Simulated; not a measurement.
input.yaml

```yaml
crystal:
  lattice:
    - [0.0, 4.2032374099, 4.2032374099]
    - [4.2032374099, 0.0, 4.2032374099]
    - [4.2032374099, 4.2032374099, 0.0]
  atoms:
    - { symbol: Yb, position: [0.125, 0.125, 0.125] }
    - { symbol: Yb, position: [0.875, 0.875, 0.875] }
hamiltonian:
  xc: pbe
  pseudopotentials:
    kind: paw
    paw:
      Yb: "pseudopotentials/Yb.paw"
basis:
  ecutwfc: 420
  fft_grid_basis: typed
kpoints:
  mp_grid: { grid: [7, 7, 7], shift: [0, 0, 0] }
magnetization:
  spin_polarized: false
scf:
  occupations: { method: fermi_dirac, width: 0.1 }
  lower_state_search: "off"
output:
  stress: true
```

and its output:

```
band count auto-derived: 30 (N_el = 48.0; filled up to band 24; 29 by the electrons, moments and atoms)
Engine: dft, x86_64-unknown-linux-gnu
Pseudopotentials: kind: paw
Pseudopotential: Yb, paw, valence charge 24, recommended cutoff 420 eV (normal) 
Functional definition: PBE
  parameter kappa = 0.804
  parameter beta = 0.06672455060314922
  exchange = pbe_x(kappa = kappa, mu = beta*pi^2/3)
  correlation = pbe_c(beta = beta)
Crystal: 2 atoms, lattice volume = 148.519 Å³
Basis set: ecut = 420 eV, 2891 PW (Γ)
Bands: 30, of which v1, the nominal top of the filled ones, is band 24 counted from 1 (23 counted from 0)
Symmetry: 48 space group operations
Space group: Fd-3m (ITA 227), of the structure as read, at distance tolerance 5.3e-5 Å
k-points: 20 of 343
Non-local potential: Yb, projectors of the file, l = 0: 3, l = 1: 2, l = 2: 2, l = 3: 3
PAW form: soft (Blöchl's): semilocal exchange-correlation on the pseudo side does not see the compensation charge
PAW one-centre angular grid: Yb, 590 points (default); XC on 64 Gauss nodes
Initial density: superposition of atomic densities (neutral atoms: chi_scale 0, normalization atom), corrected by the library's trained network
Initial wavefunctions: pseudopotential atomic-orbital guess
Functional: x = pbe(κ = 0.804, μ = 0.2195149727645171), c = pbe(β = 0.06672455060314922)
SCF iter   1: F=—  HF=-27587.810403 eV  |F-HF|=—  |Δ(HF+E_count)|=         —  Δρ=5.97e-3  dr2=4.54e-2  ethr=1.77e-3  ⟨swp⟩=5.8  Hψ=2580  notcnv=0
SCF iter   2: F=—  HF=-27588.066898 eV  |F-HF|=—  |Δ(HF+E_count)|=   2.56e-1  Δρ=6.69e-2  dr2=6.02e0  ethr=9.45e-5  ⟨swp⟩=3.0  Hψ=1864  notcnv=0
SCF iter   3: F=—  HF=-27587.779592 eV  |F-HF|=—  |Δ(HF+E_count)|=   2.87e-1  Δρ=3.06e-3  dr2=1.22e-2  ethr=9.45e-5  ⟨swp⟩=3.0  Hψ=1715  notcnv=0
SCF iter   4: F=—  HF=-27587.780647 eV  |F-HF|=—  |Δ(HF+E_count)|=   1.06e-3  Δρ=3.17e-3  dr2=1.35e-2  ethr=2.53e-5  ⟨swp⟩=1.1  Hψ=641  notcnv=0
SCF iter   5: F=—  HF=-27587.778821 eV  |F-HF|=—  |Δ(HF+E_count)|=   1.83e-3  Δρ=7.63e-4  dr2=8.30e-4  ethr=2.53e-5  ⟨swp⟩=2.0  Hψ=971  notcnv=0
SCF iter   6: F=—  HF=-27587.778826 eV  |F-HF|=—  |Δ(HF+E_count)|=   5.19e-6  Δρ=7.45e-4  dr2=7.69e-4  ethr=1.73e-6  ⟨swp⟩=1.6  Hψ=658  notcnv=0
SCF iter   7: F=—  HF=-27587.778754 eV  |F-HF|=—  |Δ(HF+E_count)|=   7.14e-5  Δρ=2.84e-4  dr2=1.10e-4  ethr=1.60e-6  ⟨swp⟩=1.1  Hψ=601  notcnv=0
SCF iter   8: F=—  HF=-27587.778751 eV  |F-HF|=—  |Δ(HF+E_count)|=   3.54e-6  Δρ=1.74e-4  dr2=4.33e-5  ethr=2.28e-7  ⟨swp⟩=1.2  Hψ=622  notcnv=0
SCF iter   9: F=—  HF=-27587.778749 eV  |F-HF|=—  |Δ(HF+E_count)|=   1.52e-6  Δρ=4.42e-5  dr2=3.04e-6  ethr=9.02e-8  ⟨swp⟩=1.6  Hψ=758  notcnv=0
SCF iter  10: F=—  HF=-27587.778749 eV  |F-HF|=—  |Δ(HF+E_count)|=   9.63e-9  Δρ=9.55e-6  dr2=1.74e-7  ethr=6.33e-9  ⟨swp⟩=2.0  Hψ=846  notcnv=0
SCF iter  11: F=-27587.778749 eV  HF=-27587.778749 eV  |F-HF|=2.55e-8  |Δ(HF+E_count)|=   4.48e-8  Δρ=3.72e-6  dr2=1.79e-8  ethr=2.08e-10  ⟨swp⟩=5.2  Hψ=2535  notcnv=0
SCF 1 converged in 11 iterations: F = -27587.778749 eV  dr2 = 1.79e-8
SCF converged after 11 iterations
Free energy (F): -27587.778749 eV
Harris-Foulkes:  -27587.778749 eV  (|F-HF|=2.55e-8)
Internal energy: -27587.623082 eV  (E = F + TS)
E sigma→0 (E₀):  -27587.700916 eV
Entropy (-TS):   -0.155667 eV (-77.833 meV/atom)
Fermi energy:    3.997986 eV
--- Per-component energies (eV) ---
  E_band       = -334.381028
  E_kinetic    = 693.744698
  E_local      = -16136.216236  (includes V_loc(G=0)·N_el)
  E_nonlocal   = 1126.847566
  E_hartree    = 7083.564437
  E_xc         = -317.958942
  E_vxc        = -395.208272  (∫ρ·V_xc dr)
  E_paw        = -14722.754017  (= ΣΔE_a)
  E_vpaw       = 209.342090  (= ΣTr[D̂ρ^β])
  E_aug_tail   = 0.000006  (compensation charges beyond the density's cutoff)
  E_ewald      = -5314.850594
  E_smearing   = -0.155667  (= −TS)
  E_closure    = -0.000000  (closes the sum)
  Σ components = -27587.778749   (vs F -27587.778749, Δ=0.00e0)
--- Stress (GPa, compression-positive) ---
        0.356433       0.000000       0.000000
       -0.000000       0.356433       0.000000
        0.000000       0.000000       0.356433
  P = ⅓ Tr σ = 0.3564 GPa (3.564 kbar)
```

Command:

```sh
dft run input.yaml --threads 1 --pin off --max-ram 3584MiB --backend cpu --events-out ev --progress --plain --runs-dir out
```

On 1 thread of Intel(R) Xeon(R) Platinum 8259CL CPU @ 2.50GHz (Skylake/Cascade Lake) (shared host) this took about 12 s of wall time and 9.6 s of CPU time.
